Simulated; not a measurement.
## Calculated with an electronic-structure code: LaNi5, settings compared

The input file (plane waves):

```yaml
crystal:
  lattice:
    - [4.96204, 0.0, 0.0]
    - [-2.48102, 4.297256, 0.0]
    - [0.0, 0.0, 4.003577]
  atoms:
    - { symbol: Ni, position: [0.3333, 0.6667, 0.0] }
    - { symbol: Ni, position: [0.6666, 0.3333, 0.0] }
    - { symbol: La, position: [0.0, 0.0, 0.0] }
    - { symbol: Ni, position: [0.5, 0.0, 0.5] }
    - { symbol: Ni, position: [0.5, 0.5, 0.5] }
    - { symbol: Ni, position: [0.0, 0.5, 0.5] }
  symmetry: { tolerance: 0.0003 }
kpoints:
  mp_grid: { grid: [4, 4, 5], shift: [0, 0, 0] }
magnetization:
  spin_polarized: false
scf:
  occupations: { method: fermi_dirac }
hamiltonian:
  pseudopotentials: { kind: paw }
  xc: pbe
basis:
  ecutwfc: 420
output:
  forces: true
  stress: true
  eigenvalues: true
```

The command:

```bash
dft run input.yaml --threads 1 --pin off --max-ram 2560MiB --backend cpu --events-out ev --progress --plain --runs-dir out
```

Origin of the cell: a known structure type with other elements, at an estimated volume, so it need not be a known compound.

The smearing width isn't typed, so it takes its default of 0.1 eV.

Output of this run (shortened):

```
Warning: the atoms were moved onto the symmetric positions of the space group found under crystal.symmetry.tolerance 3.0e-4 (fractional; no operation is sought that the atoms, as they stand i […]
Pseudopotentials: kind: paw
Pseudopotential: Ni, paw, valence charge 18, recommended cutoff 420 eV (normal), Ni.paw
Pseudopotential: La, paw, valence charge 11, recommended cutoff 420 eV (normal), La.paw
Functional definition: PBE
  exchange = pbe_x(kappa = kappa, mu = beta*pi^2/3)
  correlation = pbe_c(beta = beta)
Crystal: 6 atoms, lattice volume = 85.369 Å³
Basis set: ecut = 420 eV, 1675 PW (Γ), exchange–correlation on 72×72×54 points (8 copies of the dense FFT grid, shifted against one another)
Bands: 61, of which v1, the nominal top of the filled ones, is band 51 counted from 1 (50 counted from 0)
Symmetry: 24 space group operations
Space group: P6/mmm (ITA 191), of the structure as read, at distance tolerance 1.3e-3 Å
[… 5 lines left out …]
Initial density: superposition of atomic densities (neutral atoms: chi_scale 0, normalization atom), corrected by the library's trained network
Functional: x = pbe(κ = 0.804, μ = 0.219515), c = pbe(β = 0.066725)
SCF iter   1: F=—  HF=-35450.475720 eV  Δρ=4.13e-3  dr2=8.81e-3
SCF iter   2: F=—  HF=-35450.474305 eV  Δρ=1.62e-3  dr2=1.51e-3
SCF iter   3: F=—  HF=-35450.474303 eV  Δρ=3.15e-4  dr2=7.74e-5
SCF iter   4: F=—  HF=-35450.474329 eV  Δρ=9.23e-5  dr2=9.30e-6
SCF iter   5: F=—  HF=-35450.474328 eV  Δρ=5.92e-5  dr2=2.05e-6
SCF iter   6: F=—  HF=-35450.474328 eV  Δρ=3.09e-5  dr2=7.34e-7
SCF iter   7: F=—  HF=-35450.474328 eV  Δρ=1.08e-5  dr2=1.05e-7
SCF iter   8: F=-35450.474328 eV  HF=-35450.474328 eV  Δρ=1.64e-6  dr2=2.97e-9
SCF 1 converged in 8 iterations: F = -35450.474328 eV  dr2 = 2.97e-9
SCF converged after 8 iterations
Free energy (F): -35450.474328 eV
Harris-Foulkes:  -35450.474328 eV  (|F-HF|=2.58e-9)
Internal energy: -35450.230719 eV  (E = F + TS)
E sigma→0 (E₀):  -35450.352524 eV
Entropy (-TS):   -0.243609 eV (-40.601 meV/atom)
Fermi energy:    16.088830 eV
--- Per-component energies (eV) ---
  E_band       = -1558.437018
  E_kinetic    = 1611.831755
  E_local      = -21288.691094  (includes V_loc(G=0)·N_el)
  E_nonlocal   = 3278.399218
  E_hartree    = 9118.862540
  E_xc         = -564.358068
  E_vxc        = -695.603134  (∫ρ·V_xc dr)
  E_paw        = -13571.556587  (= ΣΔE_a)
  E_vpaw       = -2702.103551  (= ΣTr[D̂ρ^β])
  E_aug_tail   = 0.002443  (compensation charges beyond the density's cutoff)
  E_ewald      = -14034.720926
  E_smearing   = -0.243609  (= −TS)
  Σ components = -35450.474328   (vs F -35450.474328, Δ=0.00e0)
--- Forces (eV/Å), atoms counted from 1 ---
  atom   1  Ni     0.000000    -0.000000     0.000000
  atom   2  Ni     0.000000     0.000000     0.000000
  atom   3  La     0.000000    -0.000000     0.000000
  atom   4  Ni     0.000000     0.000000     0.000000
  atom   5  Ni     0.000000    -0.000000     0.000000
  atom   6  Ni    -0.000000     0.000000     0.000000
  max |Σ_I F_I| component: 1.85e-17 eV/Å
--- Stress (GPa, compression-positive) ---
        2.160423       0.000000       0.000000
        0.000000       2.160423       0.000000
        0.000000       0.000000      -0.490895
  P = ⅓ Tr σ = 1.2767 GPa (12.767 kbar)
```

The same input was run again with these changes:

1. `scf.n_extra_bands` default → 4
2. `scf.mixing.algorithm` default → broyden; `scf.mixing.beta` default → 0.7; `scf.mixing.ndim` default → 16; `scf.occupations.method` fermi_dirac → tetrahedron_uncorrected
3. `scf.algorithm` default → direct_min
4. `basis.ecutwfc` 420 → "400 eV"; `hamiltonian.xc` pbe → rpbe

```
 run        end  SCF iterations  P (GPa)  max force component (eV/Å)  moment (μB)  ΔE(σ→0) (meV/atom)
base  converged               8     1.28                       0.000            –                   0
   1  converged               7     1.28                       0.000            –                0.00
   2  converged              12     1.06                       0.000            –                6.02
   3  converged               6     1.28                       0.000            –                0.00
   4  converged               7     5.28                       0.000            –                   –
```

Energies are compared only where functional, datasets, charge and starting cell are the same.

Caveats of the base run: no spin polarisation, so a magnetic state may lie lower; no spin-orbit coupling, though heavy elements are present; the k mesh is coarse if the cell is a metal.

Run 4: forces of this functional can be a tenth off on datasets made under PBE; the cutoff lies below the datasets' advice.

The base run ran for 4.9 s of wall time on 1 CPU thread(s) of a shared host, from the program's own first density.
